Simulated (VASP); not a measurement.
NaCl: work function with PBE

The system is NaCl, a slab with vacuum.

```
Na Cl
1.0
     4.02765    0.00000    0.00000
     0.00000    4.02765    0.00000
     0.00000    0.00000   22.54394
Na Cl
4 4
Direct
  0.00000 0.00000 0.31341
  0.50000 0.50000 0.43551
  0.00000 0.00000 0.56449
  0.50000 0.50000 0.68659
  0.50000 0.50000 0.30827
  0.00000 0.00000 0.43750
  0.50000 0.50000 0.56250
  0.00000 0.00000 0.69173
```

The cell was built by a generator and needn't be a form met in nature.

| Item | Value |
| --- | --- |
| Program | VASP 6.6.1 |
| Task | work function |
| Functional | PBE |
| Potentials or basis | VASP PAW PBE potentials, release 64 (Na_pv, Cl) |
| Cutoff | 700 eV |
| k mesh | 7 × 7 × 1 |
| Occupations | gaussian, width 0.03 eV |
| Spin | no spin polarisation |
| Dipole correction | yes |
| Further INCAR settings | ALGO = Normal; EDIFF = 1e-06 |

The largest force is 0.008 eV/Å, the band gap on the k mesh is 4.97 eV, direct and the ionisation potential of the upper face is 6.74 eV.

Forces in eV/Å, atoms in the order of the input:
```
Na   0.000  0.000  0.006
Na   0.000  0.000 -0.004
Na   0.000  0.000  0.004
Na   0.000  0.000 -0.006
Cl   0.000  0.000  0.008
Cl   0.000  0.000 -0.007
Cl   0.000  0.000  0.007
Cl   0.000  0.000 -0.008
```

Levels at points of the mesh, in eV from the valence-band top:
```
           k point  band 25  band 26  band 27  band 28  band 29  band 30  band 31  band 32
(0.00, 0.00, 0.00)    -0.07    -0.07     0.00     0.00     4.97     5.34     6.18     6.98
```

Run time: 96 s on 2 MPI ranks on Intel(R) Xeon(R) 6975P-C (Granite Rapids) (shared host), peak memory 0.6 GiB a rank.

As with any semilocal functional, this PBE gap is likely too small.
